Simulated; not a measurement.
An ordered 8-atom cell of ScB3N4 on the wurtzite lattice (Cm) (it has left that coordination) at its r2SCAN geometry, run at 3 levels of theory. These are computed values for a spin-unpolarised cell that may be hypothetical; none is a measurement.

The r2SCAN input:
```yaml
crystal:
  lattice:
    - [4.7546504787, -1.33063192, 0.6190072885]
    - [4.7546504787, 1.33063192, 0.6190072885]
    - [-1.573353508, 0.0, 4.7616389824]
  atoms:
    - { symbol: B, position: [-0.0470415614, -0.0470415614, 0.1869287588] }
    - { symbol: B, position: [0.2626043999, 0.2626043999, 0.943613612] }
    - { symbol: "N", position: [0.8007354938, 0.8007354938, 0.115450192] }
    - { symbol: "N", position: [0.1047916929, 0.1047916929, 0.7774636952] }
    - { symbol: B, position: [0.519875426, 0.519875426, 0.8311983359] }
    - { symbol: Sc, position: [0.7217930511, 0.7217930511, 0.5001488745] }
    - { symbol: "N", position: [0.3613186444, 0.3613186444, 0.714892333] }
    - { symbol: "N", position: [0.5259228533, 0.5259228533, 0.1803041986] }
kpoints:
  mp_grid: { grid: [10, 10, 6] }
  band_path:
    path:
      - [0.0, 0.0, 0.0]
      - [-0.2699635165, 0.2699635165, 0.0]
      - [0.2699635165, 0.7300364835, 0.0]
      - [0.5, 0.5, 0.0]
      - [0.5, 0.5, -0.5]
      - [0.2627663304, 0.7372336696, -0.5]
      - [-0.2627663304, 0.2627663304, -0.5]
      - [0.0, 0.0, -0.5]
      - [0.0, 0.5, -0.5]
    npoints: 1
hamiltonian:
  xc: r2scan
scf:
  occupations: { method: fixed }
  n_extra_bands: 6
output:
  forces: true
  stress: true
  eigenvalues: true
```

Main results, then, where recorded, the levels near the gap in eV from the Fermi energy (columns number the bands from 0), one row a point of the path (Γ, C, C₂, Y₂, M₂, D, D₂, A, L₂):
```
Crystal: 8 atoms, lattice volume = 62.843 Å³
Symmetry: 2 space group operations
Space group: Cm (ITA 8)
```
```
Basis set: ecut = 500 eV, 1587 PW (Γ)
k-points: 172 of 600 (time reversal used)
SCF converged after 8 iterations
Free energy (F): -4157.855335 eV
Fermi energy:    10.877828 eV
--- Forces (eV/Å), atoms counted from 1 ---
  atom   1  B       0.00055      0.00000      0.00219
  atom   2  B       0.00112      0.00000    -0.00144
  atom   3  N     -0.00198      0.00000      0.00030
  atom   4  N       0.00108      0.00000    -0.00012
  atom   5  B     -0.00082      0.00000    -0.00140
  atom   6  Sc      0.00055      0.00000      0.00218
  atom   7  N     -0.00109      0.00000    -0.00044
  atom   8  N       0.00066      0.00000    -0.00122
--- Stress (GPa, compression-positive) ---
       -0.007119       0.000000       0.003215
        0.000000      -0.006181       0.000000
        0.003213       0.000000      -0.002706
  P = ⅓ Tr σ = -0.0053 GPa (-0.053 kbar)
```
```tsv
band_15	band_16	band_17	band_18	band_19	band_20	band_21	band_22
-2.453	-2.283	-1.783	-0.747	-0.135	1.441	3.866	4.763
-4.134	-3.682	-2.891	-2.316	-1.507	2.541	3.705	4.021
-4.134	-3.682	-2.891	-2.316	-1.507	2.541	3.705	4.021
-3.204	-2.671	-2.041	-0.857	-0.021	1.190	4.225	4.688
-2.959	-2.865	-2.577	-2.007	-0.036	1.578	4.145	4.905
-4.068	-3.326	-2.566	-2.030	-1.702	2.131	2.487	3.946
-4.068	-3.326	-2.566	-2.030	-1.702	2.131	2.487	3.946
-2.581	-2.498	-2.101	-1.204	0.000	1.206	3.950	4.967
-3.951	-3.323	-2.433	-2.116	-1.534	2.164	2.490	3.772
```

With r2SCAN the valence top lies at A and the conduction bottom at Y₂, 1.19 eV higher; the smallest vertical gap, at A, is 1.21 eV. Least and direct gap differ so little that the kind isn't settled. The lowest empty level at A lies only 16 meV higher, so the place of the conduction bottom isn't settled.

**Question.** In the first input these blocks are replaced (the band path and keys that only write files left aside):
```yaml
kpoints:
  mp_grid: { grid: [6, 6, 4] }
hamiltonian:
  xc: hse06
```
What comes out?

**Answer.**
```
Basis set: ecut = 420 eV, 1255 PW (Γ)
k-points: 47 of 144 (time reversal used)
Exchange kernel: α = 0.2500, screened, ω = 0.2079 Å⁻¹, Wigner–Seitz truncation, v(0) = 1042.2729 eV·Å³, q-mesh 6×6×4
hybrid outer 1: dexx = +2.247e-2 eV, tail = 4.31e-5 eV
hybrid outer 2: dexx = +6.882e-7 eV, tail = 1.49e-8 eV, Δε = 1.78e-3 eV, ΔF = 6.84e-3 eV/Å
hybrid SCF converged: 2 outer / 12 inner (+5 warm-up)
Free energy (F): -4147.195869 eV
Fermi energy:    10.309368 eV
--- Forces (eV/Å), atoms counted from 1 ---
  atom   1  B     -0.02310      0.00000    -0.19478
  atom   2  B       0.12670      0.00000      0.01781
  atom   3  N       0.00031      0.00000    -0.02423
  atom   4  N       0.04795      0.00000      0.01120
  atom   5  B     -0.03821      0.00000      0.11574
  atom   6  Sc      0.05255      0.00000      0.13543
  atom   7  N     -0.16134      0.00000    -0.01745
  atom   8  N     -0.00485      0.00000    -0.04369
--- Stress (GPa, compression-positive) ---
       -3.099125       0.000000      -0.535940
        0.000000      -1.951987       0.000000
       -0.535904       0.000000      -2.505961
  P = ⅓ Tr σ = -2.5190 GPa (-25.190 kbar)
```
```tsv
band_15	band_16	band_17	band_18	band_19	band_20	band_21	band_22
-2.546	-2.361	-1.814	-0.812	-0.133	2.371	4.932	6.010
-4.355	-3.893	-3.068	-2.411	-1.635	3.433	4.757	5.046
-4.355	-3.893	-3.068	-2.411	-1.635	3.433	4.757	5.046
-3.440	-2.753	-2.072	-0.866	-0.021	2.154	5.368	5.949
-3.143	-2.999	-2.655	-2.112	-0.039	2.578	5.219	6.206
-4.232	-3.482	-2.747	-2.088	-1.805	2.959	3.474	4.945
-4.232	-3.482	-2.747	-2.088	-1.805	2.959	3.474	4.945
-2.688	-2.612	-2.215	-1.318	0.000	2.177	5.020	6.269
-4.134	-3.442	-2.589	-2.215	-1.623	2.996	3.473	4.766
```
HSE06 gives an indirect gap of 2.15 eV, from A to Y₂; the least direct gap is 2.17 eV at Y₂. The lowest empty level at A lies only 23 meV higher, so the place of the conduction bottom isn't settled. The mean pressure at these positions is -2.5 GPa, compression counted positive. (The program warns that its thresholds are loose for a hybrid's stress.)

**Question.** Another run on the same cell gave
```
Basis set: ecut = 420 eV, 1255 PW (Γ)
k-points: 47 of 144 (time reversal used)
hybrid outer 1: dexx = +3.218e-2 eV, tail = 5.69e-5 eV
hybrid outer 2: dexx = +1.516e-6 eV, tail = 2.46e-8 eV, Δε = 2.32e-3 eV, ΔF = 7.28e-3 eV/Å
hybrid SCF converged: 2 outer / 12 inner (+5 warm-up)
Free energy (F): -4147.835325 eV
Fermi energy:    9.921803 eV
--- Forces (eV/Å), atoms counted from 1 ---
  atom   1  B     -0.02888      0.00000    -0.19426
  atom   2  B       0.12513      0.00000      0.01853
  atom   3  N       0.00328      0.00000    -0.01687
  atom   4  N       0.05270      0.00000      0.00325
  atom   5  B     -0.03677      0.00000      0.11383
  atom   6  Sc      0.05274      0.00000      0.13992
  atom   7  N     -0.16307      0.00000    -0.02747
  atom   8  N     -0.00513      0.00000    -0.03691
--- Stress (GPa, compression-positive) ---
       -3.090673       0.000000      -0.527333
        0.000000      -1.918048       0.000000
       -0.527276       0.000000      -2.544181
  P = ⅓ Tr σ = -2.5176 GPa (-25.176 kbar)
```
```tsv
band_15	band_16	band_17	band_18	band_19	band_20	band_21	band_22
-2.549	-2.366	-1.815	-0.808	-0.136	3.127	5.694	6.781
-4.370	-3.911	-3.082	-2.419	-1.639	4.191	5.527	5.816
-4.370	-3.911	-3.082	-2.419	-1.639	4.191	5.527	5.816
-3.459	-2.755	-2.076	-0.860	-0.021	2.910	6.138	6.720
-3.163	-3.011	-2.656	-2.123	-0.040	3.340	5.989	6.980
-4.242	-3.493	-2.760	-2.089	-1.807	3.713	4.229	5.710
-4.242	-3.493	-2.760	-2.089	-1.807	3.713	4.229	5.710
-2.693	-2.614	-2.219	-1.323	0.000	2.930	5.788	7.042
-4.148	-3.448	-2.601	-2.218	-1.623	3.751	4.229	5.527
```
Which level of theory and mesh gave it?

**Answer.** It is PBE0, judged by the exchange loop and the size of the gap (a near hybrid could fit too), on 6×6×4; the blocks that differ from the first input, but for the band path:
```yaml
kpoints:
  mp_grid: { grid: [6, 6, 4] }
hamiltonian:
  xc: pbe0
```
PBE0 gives an indirect gap of 2.91 eV, from A to Y₂; the least direct gap is 2.93 eV at A. The lowest empty level at A lies only 20 meV higher, so the place of the conduction bottom isn't settled. With the atoms held, the mean pressure is -2.5 GPa (compression positive). The stress of a hybrid is loosely converged here.

The hybrids run on coarser meshes, which limits their stresses and small splittings of levels.

Totals of different functionals can't be compared.

Wall times with 8 atoms in the input: PBE band structure, 12 s; r2SCAN single point, 21 s; r2SCAN relaxation, 90 s; PBE0 single point, 2 min; HSE06 single point, 2.1 min; PBE relaxation, 2.5 min. They ran on 4 threads of Arm Neoverse V1. Launch command: `dft run input.yaml --threads 4 --pin off --max-ram 6451MiB --backend cpu --events-out ev --progress --plain --runs-dir out`. Each time covers all that its run computed. The hosts were shared with other jobs. The program was a development build.
